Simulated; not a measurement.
## Trial structures of AlB₂Sb₃: starts and ends

These are results of an electronic-structure code, DFT PBE, scalar-relativistic, plane waves, PAW, not measurements. All cells share a 420 eV cutoff and Γ-centred k meshes spaced about 0.3 Å⁻¹ or finer (0.25 for metals, 2π included). No spin polarisation in the final relaxations.

Each guess was relaxed in cell and atoms at zero pressure, within the symmetry of its start. Temperature and zero-point effects are left out. Coordination counts Sb atoms around Al and B (those within 1.25 times the shortest such distance or 1.15 times the sum of covalent radii).

```tsv
guess	made from	start group	V start (Å³/atom)	end group	V end (Å³/atom)	coordination at the end	gap on mesh (eV)	E over the lowest end (meV/atom)
1	a cell proposed by chemical analogy	Cc	19.3	Cc	21.8	Al 4, B 4	0.51	21
2	a cell proposed by chemical analogy	P3m1	19.3	P3m1	22.0	Al 4, B 4	0	76
3	a cell proposed by chemical analogy	Imm2	19.3	?	?	?	?	?
4	a cell proposed by chemical analogy	I-4m2	19.3	I-4m2	21.9	Al 4, B 4	0.25	51
5	a cell proposed by chemical analogy	Cmc2_1	19.3	Cmc2_1	21.7	Al 4, B 4	0.60	0
```

Guess 3 as it starts:

```xyz
6
Lattice="-1.8970 5.6900 2.6825 1.8970 -5.6900 2.6825 1.8970 5.6900 -2.6825" Properties=species:S:1:pos:R:3 pbc="T T T"
Al    0.0000    0.0000    0.0000
B     0.0000    3.7933    0.0000
B     0.0000    7.5867    0.0000
Sb    0.0000    1.8967    1.3412
Sb    1.8970    3.7933   -1.3413
Sb    0.0000    5.6900    1.3413
```

Question: Predict the end of this guess and its energy over the lowest end.

Answer: It ends in Al and B ordered on zinc blende sites, space group Imm2 (No. 44), with a = 3.912 Å, b = 11.864 Å, c = 5.655 Å, 21.9 Å³/atom and a gap of 0.26 eV; its coordination is Al 4, B 4. It lies 24 meV/atom over the lowest end, within the noise of guess 1 and below guess 4. Counting Sb atoms around Al and B, this end and the lowest (guess 5) both have Al 4, B 4.

```
Al B Sb
1.0
    -1.95580    5.93198    2.82738
     1.95580   -5.93198    2.82738
     1.95580    5.93198   -2.82738
Al B Sb
1 2 3
Cartesian
  0.0000 0.0000 0.0102
  0.0000 3.8968 0.0106
  0.0000 7.9671 0.0106
  0.0000 2.1836 1.5500
  1.9558 3.7483 -1.2773
  0.0000 5.9320 1.1095
```

Energies over the elements count from the elements' standard structures at the same level, with no fitted energy shifts.

Question: Is the lowest end bound against the elements?

Answer: No: its formation energy is +0.282 eV/atom. It can't be a ground state, since the elements alone are lower.

Spin–orbit coupling, which can matter for Sb, is left out. Kohn–Sham gaps at this level usually fall short of measured ones. The missing spin–orbit coupling can work the other way here. The zero gap of P3m1 may come from the functional, which often closes small gaps, or the cell may be a true semimetal. With atoms moved at random, Cmc2_1 and Cc came back. Without a clear test, and held by symmetry: Imm2, I-4m2 and P3m1. A lower structure may well exist outside this small set. Some candidate types were left out of the draw beforehand, so a known form may be missing.

Run times: 10 of the runs behind this (PBE cell relaxation; inputs of 6 to 12 atoms) needed 22 s to 7.4 min of wall time each (median 2.1 min), on one thread of Intel Xeon at 2.7 GHz. Launch command: `dft run input.yaml --threads 1 --pin off --max-ram 2560MiB --backend cpu --events-out ev --progress --plain --runs-dir out`. The hosts were shared with other jobs. The program was a development build.
